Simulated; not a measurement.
Computed with DFT PBE, scalar-relativistic, plane waves, PAW. All cells share a 420 eV cutoff and Γ-centred k meshes spaced at most about 0.3 Å⁻¹ (about 0.25 or finer for metals, 2π included). No spin polarisation.

These are static total energies at zero pressure.

Two relaxed structures of LaLu₂N₃:

A.

```
La Lu N
1.0
    -1.75927    1.75927    7.46955
     1.75927   -1.75927    7.46955
     1.75927    1.75927   -7.46955
La Lu N
1 2 3
Direct
  0.00000 0.00000 0.00000
  0.67265 0.67265 0.00000
  0.32735 0.32735 0.00000
  0.50000 0.50000 0.00000
  0.82536 0.82536 0.00000
  0.17464 0.17464 0.00000
```

B.

```
La Lu N
1.0
     3.03154   -5.25798    0.00000
     3.03154    5.25798    0.00000
    -2.01458    0.00000    5.72704
La Lu N
2 4 6
Cartesian
  3.0315 3.4978 0.0000
  3.0315 -3.4978 0.0000
  -1.0073 0.0000 2.8635
  2.0243 1.7051 2.8635
  2.0243 -1.7051 2.8635
  3.0315 0.0000 0.0000
  3.9982 1.6725 1.5135
  0.0503 1.6725 4.2135
  0.0503 -1.6725 4.2135
  3.9982 -1.6725 1.5135
  2.9470 0.0000 4.2234
  1.1015 0.0000 1.5037
```

Problem. Which is lower in energy, and by how much?

Solution. B is lower, by 37 meV/atom. A has La and Lu ordered on rock salt sites, space group I4/mmm (No. 139), 15.4 Å³/atom and no gap on its mesh; B has La and Lu ordered on rock salt sites, space group C2/m (No. 12), 15.2 Å³/atom and a gap of 0.11 eV. Counting N atoms around La and Lu (those within 1.25 times the shortest such distance or 1.15 times the sum of covalent radii, 1.27 where that leaves under three; a plus sign parts nearer from farther groups), A has La 6, Lu 1+5 and B has La 6, Lu 6. In A, around La lie 6 N at 2.49–2.61 Å, 4 La at 3.52 Å and 8 Lu at 3.58 Å; around Lu lie 1 N at 2.28 Å, 5 N at 2.49–2.58 Å, 8 Lu at 3.40–3.52 Å and 4 La at 3.58 Å; N on a site of symmetry 4/mmm is surrounded by 4 La at 2.49 Å and 2 Lu at 2.58 Å; 1 more site not described. In B, La has 6 N at 2.56 Å, 3 La at 3.49–3.52 Å and 9 Lu at 3.50–3.53 Å; Lu on a site of symmetry 2/m is surrounded by 6 N at 2.40–2.51 Å, 8 Lu at 3.48–3.55 Å and 4 La at 3.51 Å; N on a site of symmetry 1 has 4 Lu at 2.39–2.54 Å and 2 La at 2.56 Å; 3 more sites not described. Both come from invented guesses. The lowest form computed isn't among them: it has La and Lu ordered on rock salt sites, space group P-3m1 (No. 164), 15.1 Å³/atom and lies 13 meV/atom below the best shown.

Kohn–Sham gaps at this level usually fall short of measured ones. Cells relaxed within their symmetry can be saddle points. Some types were kept out of the candidates beforehand, so the set may lack a known form.
